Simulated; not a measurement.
## Gradients around a point defect in HgF2 with an F vacancy

Defect: an F vacancy, cell charge +1, 23 atoms; a supercell of HgF2 (fluorite type, Fm-3m) built from a computed structure from the Materials Project (it need not be an observed phase), with the ions relaxed around the defect (PBE).

Space group F-43m (No. 216); a = 11.1127 Å.

| site | Wyckoff | site symmetry | x | y | z |
| --- | --- | --- | --- | --- | --- |
| Hg1 | 16e | .3m | 0.3757 | 0.1243 | 0.3757 |
| Hg4 | 16e | .3m | 0.8779 | 0.8779 | 0.6221 |
| F9 | 24f | 2.mm | 0.0000 | 0.7512 | 0.0000 |
| F15 | 4c | -43m | 0.2500 | 0.2500 | 0.2500 |
| F16 | 4a | -43m | 0.5000 | 0.0000 | 0.5000 |
| F17 | 24g | 2.mm | 0.7500 | 0.9856 | 0.7500 |
| F23 | 4b | -43m | 0.0000 | 0.5000 | 0.0000 |

One atom of each set is listed; the run and its k-mesh use a cell of 23 atoms with edges of 7.86, 7.86, 7.86 Å.

The vacancy sits at fractional position (0.7500, 0.7500, 0.7500).

Method: Kohn–Sham DFT, r2SCAN, plane waves and PAW, scalar-relativistic, 500 eV cutoff, Γ-centred 3×3×3 k-points, Fermi–Dirac smearing 0.01 eV, cell charge +1.

V_zz is the principal component of the electric field gradient with the largest magnitude, η = (V_xx − V_yy)/V_zz and C_Q = eQV_zz/h.

Moments used: Q(201Hg) = 387.0 mb. A dash for C_Q marks nuclei without such a moment.

Question: List the sites by distance from the defect with their parameters.

Answer: The run is not spin-polarised.

| site | atoms alike | distance (Å) | V_zz (10²¹ V/m²) | η | C_Q (MHz) |
| --- | --- | --- | --- | --- | --- |
| Hg4 | 4 | 2.46 | 9.89 | 0.00 | 92.5 |
| F17 | 6 | 2.62 | -3.43 | 0.27 | – |
| F9 | 6 | 3.93 | 0.75 | 0.82 | – |
| Hg1 | 4 | 4.60 | -0.98 | 0.00 | -9.20 |
| F16 | 1 | 4.81 | 0.00 | – | – |
| F23 | 1 | 4.81 | 0.00 | – | – |
| F15 | 1 | 5.56 | 0.00 | – | – |

In the pure host every site is cubic and has no gradient, so all of these come from the defect and its images.

The defect repeats with the cell of 23 atoms, so it feels its images. F9, Hg1, F16, F23 and F15 lie about as near to a second image as to the first, so V_zz and η there (zeros too) aren't those beside a lone defect. A uniform background compensates the cell's charge. Spin–orbit coupling is left out, which by the program's warning shifts gradients at and beside heavy atoms such as Hg by some per cent, and by up to a factor of two.

The run took 38 s of wall time (38 s of CPU time) and 1.5 GiB at its peak, on 1 thread of Intel Xeon Platinum 8488C (Sapphire Rapids) (x86_64; 4 cores open to the job, memory cap 3.0 GiB, no GPU), a shared host with a load of 0.3 a core.
